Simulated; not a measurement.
K2Se in the antifluorite structure, relaxed with r2SCAN in a PAW code: space group Fm-3m (No. 225), cubic; a = 7.681 Å in the conventional setting, 37.76 Å³ an atom. Around Se lie 8 K at 3.33 Å; around K lie 4 Se at 3.33 Å. The cell was then strained (x, y and z are the cube axes), with the atoms relaxed again; stress is positive in compression. No spin polarisation and no zero-point or thermal motion.

- Isotropic +1.5 % on every length: the pressure changes by -0.71 GPa.
- Epitaxial strain of -1.07 % in the (001) plane: the free normal strain is +0.86 % and the in-plane stress changes by +0.36 GPa.
- Uniaxial strain of +1.5 % along [111], atoms relaxed: the xy stress changes by -0.080 GPa.

(1) What bulk modulus does the isotropic step give?

(2) What do the film's normal strain and stress say about the elastic constants?

(3) How much elastic energy does the film store, with 37.76 Å³ an atom?

(4) Estimate C₄₄.

Results:

(1) Δ ln V = 3 ln(1.0150) = +0.0447, so B ≈ −ΔP/Δ ln V = 16 GPa.

(2) ε⊥/ε∥ = (+0.0086)/(-0.0107) = -0.80, which linear elasticity sets to −2C₁₂/C₁₁. The biaxial modulus is M = −Δσ/ε∥ = 34 GPa.

(3) u = M ε∥² = −Δσ ε∥ = -0.36 × (-0.0107) = 0.0039 GPa, and 1 GPa Å³ is 6.2415 meV: 0.91 meV an atom. The total energies of the two runs differ by 0.93 meV an atom.

(4) A strain ε along [111] has ε_xy = ε/3 = +0.00500, an engineering shear of 2ε/3, so C₄₄ ≈ −Δσ_xy/(2ε/3) = 8 GPa, atoms relaxed.

Time and hardware: 4 timed runs behind this (r2SCAN single point; inputs of 3 atoms) took 2.6 to 3.6 s of wall time each, on 4 threads of Arm Neoverse V2 (where recorded). Some hosts were shared, so the times are rough. The program was a development build.
